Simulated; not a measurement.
Computed with DFT PBE, scalar-relativistic, plane waves, PAW. Settings: cutoff 420 eV, Γ-centred meshes spaced at most about 0.3 Å⁻¹, and about 0.25 Å⁻¹ or finer for metals (2π included), Gaussian smearing. Spin is collinear in cells that carry moments; the others ran without spin or lost their moments.

All energies are static (0 K, no zero-point motion).

Two relaxed structures of Y3Ti:

A. (no moments)

Space group I4/mmm (No. 139). a = 4.837 Å, b = 4.837 Å, c = 9.566 Å, α = 90.00°, β = 90.00°, γ = 90.00°
```
atom  site  symmetry       x       y       z
   Y    2b     4/mmm  0.5000  0.5000  0.0000
   Y    4d      -4m2  0.5000  0.0000  0.2500
  Ti    2a     4/mmm  0.0000  0.0000  0.0000
```

B. (parallel moments up to 1.8 μB)

Space group Fm-3m (No. 225). a = 7.721 Å, b = 7.721 Å, c = 7.721 Å, α = 90.00°, β = 90.00°, γ = 90.00°
```tsv
atom	site	symmetry	x	y	z
Y	4b	m-3m	0.5000	0.0000	0.0000
Y	8c	-43m	0.2500	0.7500	0.7500
Ti	4a	m-3m	0.0000	0.0000	0.0000
```

Question: Which is lower in energy, and by how much?

Answer: A is lower, by 42 meV/atom. A has the TiAl3 (D0_22) type, space group I4/mmm (No. 139), 28.0 Å³/atom and no gap on its mesh; B has the BiF3 (D0_3) type, space group Fm-3m (No. 225), 28.8 Å³/atom and no gap. Counting all near atoms (those within 1.25 times the shortest distance at each site; a plus sign parts nearer from farther groups), A has Y 12, Ti 12 and B has Y 8+6, Ti 8+6. Their magnetic states differ too. Even the lower one lies +0.22 eV/atom against the reference forms of the elements (uncorrected), so neither is stable at this level. Both come from invented guesses.

Another magnetic order may lie lower. Cells relaxed within their symmetry can be saddle points.
